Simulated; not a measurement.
## Where the states of FeS lie

```
CELL_PARAMETERS angstrom
0.00000 2.47179 2.47179
2.47179 0.00000 2.47179
2.47179 2.47179 0.00000
ATOMIC_POSITIONS crystal
Fe 0.00000 0.00000 0.00000
S 0.25000 0.25000 0.25000
```

The cell was built from the zincblende type and relaxed in the same program, and has space group F-43m; it needn't be a known or the stable phase.

The magnetic state is the one reached from the start moments; no search over orders was made, so it needn't be the ground state.

Theory: DFT, PBE, all-electron LAPW, scalar-relativistic.

Sampling and basis: a Γ-centred 14×14×14 k mesh, Fermi–Dirac smearing of 0.08 eV, basis error target 1 meV/atom, spin-polarised from start moments Fe1 3 μB, ending with a cell moment of 0.39 μB.

Problem. Which of the resolved shells contributes most within 0.3 eV of the Fermi level?

Solution. Fe 3d, with 78 % of all states there; S 3p follows with 14 %.

Problem. Tabulate the density of states.

Solution. States per eV and cell, averaged over 0.4 eV, from -7.0 to 6.0 eV, with energies (bin centres) from the Fermi level; empty bins are left out. The partial columns, the largest 4 alone, are projections on Löwdin-orthogonalised atomic shells (those that the program's projection atoms carry: the occupied ones and, for some elements, an empty d or f shell; other empty shells have no column), summed over atoms of an element and both spins. Weights on diffuse s and p shells depend on that basis and aren't pure angular character.
| E (eV) | spin-up | spin-down | Fe 3d | S 3p | Fe 4s | S 3s |
| --- | --- | --- | --- | --- | --- | --- |
| -6.9 | 0.10 | 0.07 | 0.02 | 0.13 | 0.02 | 0.00 |
| -6.5 | 1.11 | 0.98 | 0.24 | 1.59 | 0.21 | 0.03 |
| -6.1 | 1.02 | 1.12 | 0.33 | 1.57 | 0.17 | 0.04 |
| -5.7 | 0.28 | 0.26 | 0.13 | 0.35 | 0.04 | 0.01 |
| -5.3 | 0.74 | 0.67 | 0.28 | 1.00 | 0.10 | 0.01 |
| -4.9 | 1.80 | 1.06 | 0.92 | 1.84 | 0.06 | 0.00 |
| -4.5 | 2.45 | 3.13 | 1.79 | 3.71 | 0.01 | 0.00 |
| -4.1 | 0.01 | 0.22 | 0.04 | 0.18 | 0.00 | 0.00 |
| -2.1 | 1.02 | 0.07 | 0.95 | 0.03 | 0.01 | 0.01 |
| -1.7 | 1.59 | 1.28 | 2.62 | 0.06 | 0.02 | 0.01 |
| -1.3 | 2.26 | 1.98 | 4.03 | 0.05 | 0.02 | 0.00 |
| -0.9 | 1.62 | 1.97 | 3.29 | 0.10 | 0.05 | 0.02 |
| -0.5 | 0.68 | 1.33 | 1.67 | 0.18 | 0.03 | 0.03 |
| -0.1 | 1.06 | 0.51 | 1.23 | 0.22 | 0.01 | 0.04 |
| 0.3 | 1.03 | 1.17 | 1.67 | 0.38 | 0.01 | 0.06 |
| 0.7 | 1.11 | 1.17 | 1.59 | 0.55 | 0.00 | 0.04 |
| 1.1 | 0.90 | 1.10 | 1.28 | 0.60 | 0.00 | 0.03 |
| 1.5 | 0.55 | 0.84 | 0.84 | 0.46 | 0.00 | 0.02 |
| 1.9 | 0.37 | 0.50 | 0.50 | 0.32 | 0.00 | 0.01 |
| 2.3 | 0.23 | 0.34 | 0.31 | 0.22 | 0.00 | 0.01 |
| 2.7 | 0.08 | 0.21 | 0.15 | 0.12 | 0.00 | 0.00 |
| 3.1 | 0.00 | 0.05 | 0.03 | 0.02 | 0.00 | 0.00 |
| 3.9 | 0.00 | 0.00 | 0.00 | 0.00 | 0.00 | 0.00 |
| 4.3 | 0.02 | 0.02 | 0.00 | 0.00 | 0.02 | 0.01 |
| 4.7 | 0.06 | 0.03 | 0.00 | 0.01 | 0.04 | 0.02 |
| 5.1 | 0.29 | 0.22 | 0.04 | 0.02 | 0.10 | 0.05 |
| 5.5 | 0.57 | 0.52 | 0.07 | 0.05 | 0.26 | 0.09 |
| 5.9 | 0.78 | 0.78 | 0.08 | 0.07 | 0.34 | 0.08 |

Time and hardware: the run behind this (2 atoms in its input) took 97 s of wall time on one thread of Intel Xeon Platinum 8488C (Sapphire Rapids), with a peak memory of 0.59 GiB. Command: `dft run input.yaml --threads 1 --pin off --max-ram 3072MiB --backend cpu --events-out ev --progress --plain --runs-dir out`. The host was shared with other jobs. The program was a development build.
